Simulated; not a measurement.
## ScSiTe₃: competing structures

Level of theory: DFT PBE, scalar-relativistic, plane waves, PAW. Settings: cutoff 420 eV, Γ-centred meshes spaced at most about 0.3 Å⁻¹, and about 0.25 Å⁻¹ or finer for metals (2π included), Gaussian smearing. No spin polarisation.

Energies over the elements count from the elements' standard structures at the same level, with no fitted energy shifts.

Temperature and zero-point effects are left out. Larger cells and other orderings weren't all tried, so the list isn't exhaustive. Weakly bound directions are ill-defined at this level, which has no dispersion term (P4mm), and this can change margins and order among such cells. Spin–orbit coupling, which can matter for Te, is left out. The reference form of Te is held partly by dispersion forces, which this level lacks.

Invented guesses were relaxed alike, and ends that match in structure were merged. ΔE counts from the first row. Coordination counts Te atoms around Sc and Si (those within 1.25 times the shortest such distance or 1.15 times the sum of covalent radii; a plus sign parts nearer from farther groups; the shortest distance is added where it is long for a bond). The ends were matched against large subsets of the Crystallography Open Database and the Materials Project, so a missing match doesn't prove that a structure is unreported.

```csv
#,reached from,type and space group,atoms,Å³/atom,coordination,ΔE (meV/atom),gap on mesh (eV),in databases
1,LaSiPt3 type (P4mm),P4mm (No. 99),5,36.5,"Sc 4, Si 1+4",0,0.00,no match
2,random cell,R3m (No. 160),5,29.5,"Sc 3, Si 3",152,0.00,no match
3,YRh3C type (Pm-3m),"cubic perovskite, Pm-3m (No. 221)",5,28.8,"Sc 12 from 3.7 Å, Si 6",302,0.00,no match
4,Y3InC type (Pm-3m),"cubic perovskite, Pm-3m (No. 221)",5,33.4,"Sc 6, Si 12 from 3.9 Å",402,0.00,no match
5,random cell,Cmmm (No. 65),5,33.0,"Sc 2, Si 4+4 from 3.3 Å",417,0.00,no match
```

The lowest: Space group P4mm (No. 99), tetragonal, a = 5.092 Å, c = 7.038 Å. Sc is surrounded by 4 Te at 2.98 Å; around Si lie 1 Te at 2.46 Å and 4 Te at 2.70 Å; Te on a site of symmetry 2mm has 2 Si at 2.70 Å and 2 Sc at 2.98 Å; Te on a site of symmetry 4mm has 1 Si at 2.46 Å. Its energy over the elements is −0.19 eV/atom. A negative formation energy is needed for stability but isn't enough: competing phases decide. An observed structure of this formula, if there is one, may be missing.

```cif
data_structure
_symmetry_space_group_name_H-M 'P4mm'
_symmetry_Int_Tables_number 99
_cell_length_a 5.0923
_cell_length_b 5.0923
_cell_length_c 7.0382
_cell_angle_alpha 90.000
_cell_angle_beta 90.000
_cell_angle_gamma 90.000
_cell_volume 182.51
loop_
_atom_site_label
_atom_site_type_symbol
_atom_site_symmetry_multiplicity
_atom_site_Wyckoff_symbol
_atom_site_fract_x
_atom_site_fract_y
_atom_site_fract_z
_atom_site_occupancy
Sc1 Sc 1 b 0.50000 0.50000 0.86738 1
Si1 Si 1 a 0.00000 0.00000 0.95897 1
Te1 Te 2 c 0.50000 0.00000 0.08628 1
Te2 Te 1 a 0.00000 0.00000 0.60930 1
```

The second: Space group R3m (No. 160), trigonal, a = 7.661 Å, c = 8.710 Å. Around Sc lie 1 Si at 2.81 Å and 3 Te at 2.91 Å; Si has 3 Te at 2.55 Å and 1 Sc at 2.81 Å; Te has 1 Si at 2.55 Å and 1 Sc at 2.91 Å. The shortest distance is 2.46 Å (Si–Te) in the first and 2.55 Å (Si–Te) in the second. Cells relaxed within their symmetry can be saddle points.

```xyz
5
Lattice="3.8303 2.2114 2.9032 -3.8303 2.2114 2.9032 0.0000 -4.4228 2.9032" Properties=species:S:1:pos:R:3 pbc="T T T"
Sc    0.0000    0.0000    1.9953
Si    0.0000    0.0000    4.8075
Te    2.0557   -1.1869    5.7415
Te    0.0000    2.3737    5.7415
Te   -2.0557   -1.1869    5.7415
```

Some types were kept out of the candidates beforehand, so the set may lack a known form.
